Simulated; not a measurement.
A relaxation of cell and atoms of a free-standing honeycomb monolayer of LaN with a PAW code, at the level HSE06. The starting cell comes from a relaxation with r2SCAN.

```yaml
crystal:
  lattice:
    - [4.039497919, 0.0, 0.0]
    - [-2.0197489595, 3.4983078164, 0.0]
    - [0.0, 0.0, 24.6]
  atoms:
    - { symbol: La, position: [0.3333333333, 0.6666666667, 0.3332256186] }
    - { symbol: "N", position: [0.6666666667, 0.3333333333, 0.3334410481] }
  periodic: [true, true, false]
kpoints:
  mp_grid: { grid: [6, 6, 1] }
hamiltonian:
  xc: hse06
scf:
  occupations: { method: fermi_dirac, width: 0.02 }
relax:
  f_tol: 0.005
  cell: {}
output:
  write_density: true
  write_potential: true
  elf: true
  volumetric_format: npy
```

Some lines of the output have been replaced by numbered gaps.
```
Pseudopotential: La, paw, valence charge 11, recommended cutoff 420 eV (normal)
Pseudopotential: N, paw, valence charge 5, recommended cutoff 420 eV (normal)
Functional definition: HSE06
Crystal: 2 atoms, lattice volume = 347.633 Å³
[1]
Bands: 12, of which v1, the nominal top of the filled ones, is band 8 counted from 1 (7 counted from 0)
Symmetry: 6 space group operations
Space group: P3m1 (ITA 156)
k-points: 7 of 36 (time reversal used)
Exchange kernel: α = 0.2500, screened, ω = 0.2079 Å⁻¹, Wigner–Seitz truncation, v(0) = 1046.7646 eV·Å³, q-mesh 6×6×1
relax step 1: F+E_penalty+E_count = -6639.72414130 eV  max|allowed force component| = 3.930e-3 eV/Å  Δτ_max = 0.0000 Å  P = -0.187 N/m  Ω = 347.633 Å³
WARN: The output density's exchange-correlation potential varies sharply where the density is thin. Do not read a vacuum level from v_tot or v_xc, or from such a field of the output density. […]
--- Relaxed structure (3 steps of the walk, 3 accepted, 1 SCFs on fresh bases) ---
[2]
```

Problem. Fill in the blanks. They hold the relaxed structure, cutoff and plane waves at Γ.

Solution.
```
[1]
Basis set: ecut = 420 eV, 6815 PW (Γ)
[2]
  F+E_penalty+E_count = -6639.72438415 eV   max|allowed force component| = 9.583e-4 eV/Å
  cell:  # Å, volume = 346.6296 Å³
    - [4.033666, 0.000000, 0.000000]
    - [-2.016833, 3.493257, 0.000000]
    - [0.000000, 0.000000, 24.600000]
  atoms:
    - { symbol: La, position: [0.333333, 0.666667, 0.333303] }
    - { symbol: N, position: [0.666667, 0.333333, 0.333364] }
```
The trailing digits, and the zero of the energies, depend on the potentials and thresholds.

The walk took 3 steps and changed the area by -0.3 %. The last SCF, on a fresh basis, lies 0.1 meV an atom below the first. Final cell: in-plane lattice: a = 4.034 Å, b = 4.034 Å, γ = 120.0°; thickness between the outer nuclei 0.00 Å. La is surrounded by 3 N at 2.33 Å; N is surrounded by 3 La at 2.33 Å.

Problem. What wall time did it need on 1 × NVIDIA H100 80GB HBM3 with 2 threads of AMD EPYC 7R13 Processor (Zen 3), on a shared host, load about 3.1 per core, and what peak of host memory did it reach?

Solution. About 65 s, with a peak of 3.2 GiB.

(Calculated; spin-unpolarised; the phase may be known or hypothetical.)

The runs are scalar-relativistic, without spin-orbit coupling.

The meshes of the hybrids are coarse, so their gaps aren't converged to the digits shown.
